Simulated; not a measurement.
Computed with DFT PBE, scalar-relativistic, plane waves, PAW, and for the lanthanide a 4f-in-core norm-conserving potential. Settings: cutoff 660 eV, Γ-centred meshes spaced at most about 0.3 Å⁻¹, and about 0.25 Å⁻¹ or finer for metals (2π included), Gaussian smearing. No spin polarisation.

Each guess is relaxed in cell and atoms at zero pressure, on a coarse mesh first where it starts far from rest and then on a converged one. The steps can't lower the symmetry of the start, but it can rise. Energies are static (0 K, no zero-point motion).

Two unrelaxed guesses for Pr2F:

Guess 1.

Space group Fd-3m:1 (No. 227). a = 8.185 Å, b = 8.185 Å, c = 8.185 Å, α = 90.00°, β = 90.00°, γ = 90.00°
| atom | site | symmetry | x | y | z |
| --- | --- | --- | --- | --- | --- |
| Pr | 16d | .-3m | 0.3750 | 0.6250 | 0.3750 |
| F | 8a | -43m | 0.2500 | 0.2500 | 0.2500 |

Guess 2.

Space group P6/mmm (No. 191). a = 4.857 Å, b = 4.857 Å, c = 3.389 Å, α = 90.00°, β = 90.00°, γ = 120.00°
```tsv
atom	site	symmetry	x	y	z
Pr	2d	-6m2	0.3333	0.6667	0.5000
F	1b	6/mmm	0.0000	0.0000	0.5000
```

**Question.** Do they relax into the same structure? If not, which is lower?

**Answer.** No. Guess 2 ends lower, by 0.31 eV/atom. Guess 1: Fd-3m at 22.9 Å³/atom → Fd-3m at 32.3 Å³/atom; Guess 2: P6/mmm at 23.1 Å³/atom → P6/mmm at 26.0 Å³/atom. Counting F atoms around Pr (those within 1.25 times the shortest such distance or 1.15 times the sum of covalent radii, 1.27 where that leaves under three; the shortest distance is added where it exceeds 1.18 times the sum of covalent radii), the end of guess 1 has Pr 6 from 3.8 Å and the end of guess 2 has Pr 3. End of guess 1. Conventional cell: a = 9.187 Å. Pr has 6 Pr at 3.25 Å and 6 F at 3.81 Å; F is surrounded by 12 Pr at 3.81 Å and 4 F at 3.98 Å (long against the sum of covalent radii). End of guess 2. Conventional cell: a = 5.150 Å, c = 3.401 Å. Pr has 3 F at 2.97 Å, 3 Pr at 2.97 Å and 2 Pr at 3.40 Å; F has 6 Pr at 2.97 Å and 2 F at 3.40 Å.

Ends held by symmetry can be saddle points. Neither end is the lowest form computed: that has the cuprite type, space group Pn-3m (No. 224) and lies 1.30 eV/atom below the better end. In P6/mmm an odd number of valence electrons (the lanthanide is held trivalent, its 4f shell in the core) allows no gap without spin; another valence of the lanthanide, a larger cell or a magnetic state could open one. Some structure types and database cells were kept out of the candidates from the start, so a known form may be missing.

The lanthanide is trivalent by construction, without f bands, f moments or other valences.
